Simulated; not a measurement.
## Zone-centre phonons of HgTe$_{2}$ at 25 GPa: input and output

All numbers below come from DFT PBEsol, scalar-relativistic, plane waves, PAW.

Launched with:
```bash
dft run input.yaml --threads 2 --pin off --max-ram 7168MiB --backend cpu --events-out ev --progress --plain --runs-dir out
```

Input (bare energies are in eV):
```yaml
crystal:
  lattice:
    - [2.3706285432, -2.4010269706, -0.373763511]
    - [2.3706285432, 2.4010269706, -0.373763511]
    - [-1.5273853869, 0.0, 5.686887412]
  atoms:
    - { symbol: Hg, position: [0.0, 0.0, 0.0] }
    - { symbol: Te, position: [0.6632661453, 0.6632661453, 0.3264073385] }
    - { symbol: Te, position: [0.3367338547, 0.3367338547, 0.6735926615] }
basis:
  ecutwfc: 420
kpoints:
  mp_grid: { grid: [14, 14, 8] }
hamiltonian:
  xc: pbesol
scf:
  occupations: { method: fermi_dirac, width: 0.15 }
output:
  eigenvalues: true
phonons:
  method: dfpt
  eigenvectors: true
```

Results section of the output:
```
--- Phonons (Γ-DFPT): 6 representative perturbations + reference, on 429 of 1568 k-points (Σ response iterations 18) ---
  k mesh reduced under 2 symmetry operations, with k and −k counted as one. Each operation leaves every solved displacement unchanged or reverses it
  ASR residual: 1.972e-4 → 0.000e0 eV/Å²; symmetrization residual: 4.231e-5 eV/Å²
  ASR residual per site (eV/Å²): 1.61e-4 1.97e-4 1.97e-4
  Γ frequencies (cm⁻¹): 0.00 0.00 0.00 99.01 99.21 101.20 101.29 128.64 151.04
  non-analytic LO–TO correction: not included (Born effective charges unavailable; polar crystals: no LO–TO splitting at Γ)
```

It took 4.1 min on 2 threads of Arm Neoverse V1 (shared host), peak memory 2.6 GiB.

The cell was built by swapping an element in a database structure (itself possibly hypothetical) and relaxing; it need not be the stable form of this composition. In a metal, frequencies and elastic constants depend on the k mesh and the smearing, soft modes and shear constants most. Spin–orbit coupling is left out, which can shift energies with elements as heavy as these.